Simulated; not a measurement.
**Relaxing iridium (bcc)**

These are results of an electronic-structure code, DFT, PBEsol, plane waves (420 eV) with PAW, scalar-relativistic, not measurements. (PAW data from PBE, frozen cores regenerated.)

k-point mesh 14×14×14, Fermi-Dirac smearing 0.1 eV, no spin polarisation. Cell and atoms relax.

Starting structure:

```yaml
crystal:
  lattice:
    - [-1.5236668997, 1.5236668997, 1.5236668997]
    - [1.5236668997, -1.5236668997, 1.5236668997]
    - [1.5236668997, 1.5236668997, -1.5236668997]
  atoms:
    - { symbol: Ir, position: [0.0, 0.0, 0.0] }
hamiltonian:
  xc: pbesol
  pseudopotentials:
    kind: paw
    paw:
      Ir: "pseudopotentials/Ir.paw"
basis:
  ecutwfc: 420
  fft_grid_basis: typed
kpoints:
  mp_grid: { grid: [14, 14, 14], shift: [0, 0, 0] }
magnetization:
  spin_polarized: false
scf:
  occupations: { method: fermi_dirac, width: 0.1 }
relax:
  max_steps: 60
  f_tol: 0.01
  cell: {}
```

Question: The pressure at the start is 10.7 GPa. By how much does the volume change?

Answer: From 14.15 to 14.57 Å³ per atom, 3.0 %. The final cell has a = 3.077 Å.

Question: How much energy does the relaxation gain?

Answer: 13.7 meV per atom.

The PBEsol relaxation behind this took 3.3 s on 2 threads of Arm Neoverse V2. The host was shared, and the program was a development build.
